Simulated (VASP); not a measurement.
## AlAs (zincblende), PBEsol relaxation of cell and atoms: VASP's output and the unnamed code's

POSCAR

```
Al As
 1.0000000000000000
    -0.0000000000000000    2.8641573806812399    2.8641573806812399
     2.8641573806812399    0.0000000000000000    2.8641573806812399
     2.8641573806812399    2.8641573806812399    0.0000000000000000
 Al  As
   1   1
Cartesian
  0.0000000000000000 -0.0000000000000000 -0.0000000000000000
  1.4320786903406197  1.4320786903406197  1.4320786903406197
```

VASP ran with the recommended PBE PAW datasets (8 valence electrons in the cell).

From OUTCAR

```
k-points           NKPTS =     29   k-points in BZ     NKDIM =     29   number of bands    NBANDS=     11

   NELECT =       8.0000    total number of electrons

   dimension x,y,z NGX =    32 NGY =   32 NGZ =   32
   dimension x,y,z NGXF=    64 NGYF=   64 NGZF=   64

  energy-cutoff  :      600.00
  volume of cell :       45.86
      direct lattice vectors                 reciprocal lattice vectors
     0.000000000  2.840879356  2.840879356    -0.176001842  0.176001842  0.176001842
     2.840879356 -0.000000000  2.840879356     0.176001842 -0.176001842  0.176001842
     2.840879356  2.840879356  0.000000000     0.176001842  0.176001842 -0.176001842

 k-points in reciprocal lattice and weights: KPOINTS created by Atomic Simulation Env
   0.00000000  0.00000000  0.00000000       0.002
   0.12500000  0.00000000  0.00000000       0.016
   0.25000000  0.00000000  0.00000000       0.016
   0.37500000  0.00000000  0.00000000       0.016
   0.50000000  0.00000000  0.00000000       0.008
   0.12500000  0.12500000  0.00000000       0.012
   0.25000000  0.12500000  0.00000000       0.047
   0.37500000  0.12500000  0.00000000       0.047
   ...

 E-fermi :   4.1493

 k-point     1 :       0.0000    0.0000    0.0000
  band No.  band energies     occupation
      1      -8.1167      2.00000
      2       3.7085      2.00000
      3       3.7085      2.00000
      4       3.7085      2.00000
      5       5.6019      0.00000
      6       7.9526      0.00000
      7       7.9526      0.00000
      8       7.9526      0.00000
      9      12.3585      0.00000
     10      12.6768      0.00000
     11      12.6768      0.00000

 k-point     2 :       0.1250    0.0000    0.0000
  band No.  band energies     occupation
      1      -7.9654      2.00000
      2       2.2655      2.00000
      3       3.5485      2.00000
      4       3.5485      2.00000
      5       6.3801      0.00000
      6       8.2321      0.00000
      7       8.2321      0.00000
      8       8.3252      0.00000
      9      12.0541      0.00000
     10      12.0541      0.00000
     11      13.0886      0.00000

 k-point     3 :       0.2500    0.0000    0.0000
  band No.  band energies     occupation
      1      -7.5459      2.00000
      2       0.3184      2.00000
      3       3.2333      2.00000
      4       3.2333      2.00000
      5       6.2204      0.00000
      6       8.5677      0.00000
      7       8.5677      0.00000
      8      10.0230      0.00000
      9      11.9425      0.00000
     10      11.9425      0.00000
     11      12.9043      0.00000

 k-point     4 :       0.3750    0.0000    0.0000
  band No.  band energies     occupation
      1      -7.0039      2.00000
      2      -1.2164      2.00000
      3       2.9817      2.00000
      4       2.9817      2.00000
      5       5.8779      0.00000
      6       8.4491      0.00000
      7       8.4491      0.00000
      8      11.2403      0.00000
      9      13.2315      0.00000
     10      13.2315      0.00000
     11      13.2540      0.00000

 k-point     5 :       0.5000    0.0000    0.0000
  band No.  band energies     occupation
      1      -6.7149      2.00000
      2      -1.8454      2.00000
      3       2.8904      2.00000
      4       2.8904      2.00000
      5       5.7484      0.00000
      6       8.3316      0.00000
      7       8.3316      0.00000
      8      11.2651      0.00000
      9      14.6787      0.00000
     10      15.1612      0.00000
     11      15.1612      0.00000

 k-point     6 :       0.1250    0.1250    0.0000
  band No.  band energies     occupation
      1      -7.9146      2.00000
      2       2.3064      2.00000
      3       3.2118      2.00000
      4       3.2118      2.00000
      5       7.0459      0.00000
      6       7.2923      0.00000
      7       8.7545      0.00000
      8       8.7545      0.00000
      9      10.9992      0.00000
     10      12.9491      0.00000
     11      13.4690      0.00000

 k-point     7 :       0.2500    0.1250    0.0000
  band No.  band energies     occupation
      1      -7.5822      2.00000
      2       0.8201      2.00000
      3       2.8289      2.00000
      4       2.8620      2.00000
      5       6.9733      0.00000
      6       7.7584      0.00000
      7       9.2692      0.00000
      8       9.3588      0.00000
      9      11.1504      0.00000
     10      12.9777      0.00000
     11      14.1865      0.00000

 k-point     8 :       0.3750    0.1250    0.0000
  band No.  band energies     occupation
      1      -7.0672      2.00000
      2      -0.7373      2.00000
      3       2.3870      2.00000
      4       2.6088      2.00000
      5       6.6799      0.00000
      6       8.1826      0.00000
      7       9.3115      0.00000
      8       9.8207      0.00000
      9      12.7054      0.00000
     10      13.9704      0.00000
     11      14.0164      0.00000

 ...

  Total       -0.0002488     -0.0002488     -0.0002488      0.0000000     -0.0000000      0.0000000
  in kB       -0.0086940     -0.0086940     -0.0086940      0.0000000     -0.0000000      0.0000000
  external PRESSURE =      -0.0086940 kB  Pullay stress =       0.0000000 kB

 POSITION                                       TOTAL-FORCE (eV/Angst)
 -----------------------------------------------------------------------------------
      0.00000      0.00000      0.00000         0.000000      0.000000      0.000000
      1.42044      1.42044      1.42044        -0.000000     -0.000000     -0.000000
 -----------------------------------------------------------------------------------
    total drift:                                0.000000      0.000000      0.000000

  FREE ENERGIE OF THE ION-ELECTRON SYSTEM (eV)
  ---------------------------------------------------
  free  energy   TOTEN  =       -10.0649799581 eV

  energy  without entropy=      -10.0649799581  energy(sigma->0) =      -10.06497996
```

Each program uses its own PAW datasets. VASP's cell holds 8 valence electrons and the unnamed code's 18.

Task: What does the unnamed code give for the same cell and level of theory?

Result: relaxed cell vector lengths 4.013, 4.013, 4.013 Å; relaxed cell volume 45.68 Å³.

The unnamed code printed

```
basis re-selected at this cell: Δ(F+E_penalty+E_count) = +1.953e-4 eV, ΔP = -0.006 GPa vs the last step (what re-selecting the basis moved, of the pressure what is left beyond the Pulay correction that the steps carried, after the strain that the cell walked since its last selection, with what the two solves' SCF thresholds leave and, on support functions, any second-order correction that the steps lacked; it is no measure of the basis error at this ecutwfc). The dense FFT grid was sized anew with the basis: this SCF ran on 27×27×27 points, the steps before it on 30×30×30, so part of this shift can come from that change (see relax.cell in the input reference). This SCF's stress stands 2.29e-3 GPa from its target on what of the cell is left free (relax.cell.stress_tol is 5.00e-2 GPa) and its largest allowed force component is 2.34e-17 eV/Å (relax.f_tol is 5.00e-3 eV/Å): within both
SCF converged after 5 iterations
Free energy (F): -5338.442104 eV
Harris-Foulkes:  -5338.442104 eV  (|F-HF|=4.55e-12)
Internal energy: -5338.442104 eV  (E = F + TS)
E sigma→0 (E₀):  -5338.442104 eV
Fermi energy:    6.864838 eV
--- Per-component energies (eV) ---
  E_band       = -269.803823
  E_kinetic    = 126.533124
  E_local      = -2121.642568  (includes V_loc(G=0)·N_el)
  E_nonlocal   = -657.652195
  E_hartree    = 1132.302874
  E_xc         = -117.929504
  E_vxc        = -108.268424  (∫ρ·V_xc dr)
  E_paw        = -2248.248275  (= ΣΔE_a)
  E_vpaw       = 226.620489  (= ΣTr[D̂ρ^β])
  E_aug_tail   = 0.000005  (compensation charges beyond the density's cutoff)
  E_ewald      = -1452.791133
  E_core_change = 0.985568  (= ΣΔE_core)
  E_smearing   = -0.000000  (= −TS)
  E_closure    = -0.000000  (closes the sum)
  Σ components = -5338.442104   (vs F -5338.442104, Δ=0.00e0)
--- Forces (eV/Å), atoms counted from 1 ---
  atom   1  Al     0.00000000    -0.00000000    -0.00000000
  atom   2  As    -0.00000000    -0.00000000    -0.00000000
  max |Σ_I F_I| component: 4.57e-17 eV/Å
--- Stress (GPa, compression-positive) ---
        0.002290      -0.000000      -0.000000
       -0.000000       0.002290      -0.000000
       -0.000000       0.000000       0.002290
  P = ⅓ Tr σ = 0.0023 GPa (0.023 kbar)
--- Relaxed structure (3 steps of the walk, 3 accepted, 1 SCFs on fresh bases) ---
  F+E_penalty+E_count = -5338.44210448 eV   max|allowed force component| = 2.342e-17 eV/Å   (the final SCF, on the basis selected at the relaxed cell)
  cell:  # Å, volume = 45.6824 Å³
    - [-1.327981336073413e-33, 2.8373064006518987, 2.8373064006518987]
    - [2.8373064006518987, 6.601691390120349e-33, 2.8373064006518987]
    - [2.8373064006518987, 2.8373064006518987, 4.331066227961252e-33]
  atoms:
    - { symbol: Al, position: [-5.120233320458974e-34, 5.372392553751071e-34, 6.01679948327532e-34] }
    - { symbol: As, position: [0.25, 0.25, 0.25] }
```
